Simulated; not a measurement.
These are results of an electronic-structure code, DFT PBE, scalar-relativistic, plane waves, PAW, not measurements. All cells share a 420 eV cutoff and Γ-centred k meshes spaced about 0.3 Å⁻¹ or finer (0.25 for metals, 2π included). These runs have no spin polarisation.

All energies are static (0 K, no zero-point motion).

Two relaxed structures of VMoN2:

A.

```
V Mo N
1.0
     2.81868    0.00000    0.00000
    -1.40934    2.44105    0.00000
     0.00000    0.00000    5.47208
V Mo N
1 1 2
Direct
  0.00000 0.00000 0.00000
  0.00000 0.00000 0.50000
  0.33333 0.66667 0.75885
  0.33333 0.66667 0.24115
```

B.

```
V Mo N
1.0
     1.42655    0.82362    5.35779
    -1.42655    0.82362    5.35779
     0.00000   -1.64724    5.35779
V Mo N
1 1 2
Cartesian
  0.0000 0.0000 2.6821
  0.0000 0.0000 16.0679
  0.0000 0.0000 12.0833
  0.0000 0.0000 9.3518
```

**Question.** Which form is favoured at zero pressure, and by what margin per atom?

**Answer.** A is lower, by 99 meV/atom. A has V and Mo ordered on tungsten carbide sites, space group P-6m2 (No. 187), 9.4 Å³/atom and no gap on its mesh; B has space group R3m (No. 160), 9.4 Å³/atom and no gap. In A, V is surrounded by 6 N at 2.10 Å and 2 Mo at 2.74 Å; Mo has 6 N at 2.16 Å, 2 V at 2.74 Å and 6 Mo at 2.82 Å; N has 3 V at 2.10 Å and 3 Mo at 2.16 Å. In B, V is surrounded by 6 N at 2.11 Å, 1 Mo at 2.69 Å, 6 V at 2.85 Å and 3 Mo at 3.14 Å; Mo has 6 N at 2.14 Å, 1 V at 2.69 Å, 6 Mo at 2.85 Å and 3 V at 3.14 Å; N on its first site is surrounded by 3 V at 2.11 Å and 3 Mo at 2.14 Å; 1 more site not described. Both come from trial cells of a structure search.

Trial moments fell under 0.15 μB along the way in P-6m2 and R3m; another start might hold them. With atoms moved at random, A came back. B had no clear such test and can be a saddle point.

Wall-clock times, where recorded: PBE cell relaxation (4 runs, 4 atoms), 24 to 87 s each on one thread; PBE phonon run, 4.3 min on 3 threads. They ran on Intel Xeon Platinum 8488C (Sapphire Rapids). Launch command of the longest: `dft run input.yaml --threads 3 --pin off --max-ram 7680MiB --backend cpu --events-out ev --progress --plain --runs-dir out`. Each time covers all that its run computed. The hosts were shared with other jobs. The program was a development build.
